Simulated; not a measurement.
**Sc started on a Sr site next to Sc started on a Sr site in cubic perovskite SrHfO3, 40 atoms, charge 0**

All numbers come from an electronic-structure code (PAW, plane waves, no spin–orbit coupling) at the single k point (¼, ¼, ¼) without its symmetry partners. The atoms were relaxed with PBEsol in a fixed cell; other functionals are single points on those atoms unless said otherwise. The valence top and gap of the host come from its small cell on a dense mesh, with the band extrema sought between the mesh points, lined up by the mean potential, PBEsol gap 3.72 eV, r²SCAN gap 4.39 eV.

Cell: a = 8.211 Å, b = 8.211 Å, c = 8.211 Å, α = 90.00°, β = 90.00°, γ = 90.00°.

Nearest atoms after relaxation, from the placed atom (for vacancies from the middle of the vacant sites): O at 2.14 Å, O at 2.15 Å, O at 2.16 Å, O at 2.16 Å, Hf at 3.01 Å, Hf at 3.03 Å, Sc at 3.13 Å, Hf at 3.17 Å.

Chemical potentials μ are those of reference phases of the elements at zero temperature by the same functional (the usual solids, diamond for C, grey Sn, and the molecules H2, N2, O2, F2, Cl2, Br2 and S8).

```
functional  E(defect) − E(host) − Σ nμ + q·E_VBM (eV)  monopole (eV)  alignment (eV)  formation energy at E_F = VBM (eV)  moment (μB)             wall time, shared host
    PBEsol                                       2.74           0.00            0.00                                2.74          2.0  25 s on NVIDIA GB200 (relaxation)
    r²SCAN                                       3.20           0.00            0.00                                3.20          2.0              5.4 s on NVIDIA GB200
```

r²SCAN one-electron levels near the gap (the ten most localised at most), from the host's valence top:

```csv
level (eV),spin,filling,atoms sharing it,element of the atom with most weight
2.97,up,1.00,3.9,Sc
3.65,up,1.00,6.8,Sc
4.20,up,0.00,3.5,Sc
4.21,down,0.00,14.1,spread
4.40,down,0.00,8.6,Sc
4.48,down,0.00,7.7,Sc
4.61,up,0.00,2.6,Sc
```

All elements are taken at their own reference at once; growth conditions shift these energies, within the limits that competing phases set.

The ideal cubic host may itself distort, and that gain is in these energies.

One k point and a cell of this size can leave errors of several tenths of an eV in such numbers.
